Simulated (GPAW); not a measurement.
Crystal: VAs.

```
V As
1.0
     3.06811    0.00000    0.00000
     0.00000    3.06811    0.00000
     0.00000    0.00000    3.06811
V As
1 1
Cartesian
  0.0000 0.0000 0.0000
  1.5341 1.5341 1.5341
```

The cell was built by a generator and needn't be a form met in nature.

Base run:

| Item | Value |
| --- | --- |
| Program | GPAW 26.7.0 |
| Functional | r2SCAN |
| Potentials or basis | GPAW PAW data sets (gpaw-data 1.2.1) |
| Cutoff | 600 eV |
| Basis | pw |
| k mesh | 7 × 7 × 7 |
| Occupations | fermi-dirac, width 0.05 eV |
| Spin | collinear spin, ferromagnetic start |
| Starting moments | [2.0, 0.0] μB |
| Hubbard terms | V d U = 4 eV |

Its results: band gap on the k mesh none (metal or under the smearing width); pressure 27.8 GPa; net moment 2.90 μB per cell.

**Question.** The run is repeated on the same cell with these changes: hubbard terms from V d U = 4 eV to none. What comes out?

**Answer.** Band gap on the k mesh none (metal or under the smearing width); pressure -0.6 GPa; net moment 0.00 μB per cell.

Caveats: the PAW data sets were made with another functional, which shifts forces and pressure a little; the U is typed as a test and isn't derived for this compound (some runs).

Run times: of two timed runs behind this (inputs of 2 atoms), the shorter took 2.1 min of wall time and the longer 2.5 min, on one thread of Arm Neoverse V1. The hosts were shared with other jobs, which can slow a run.
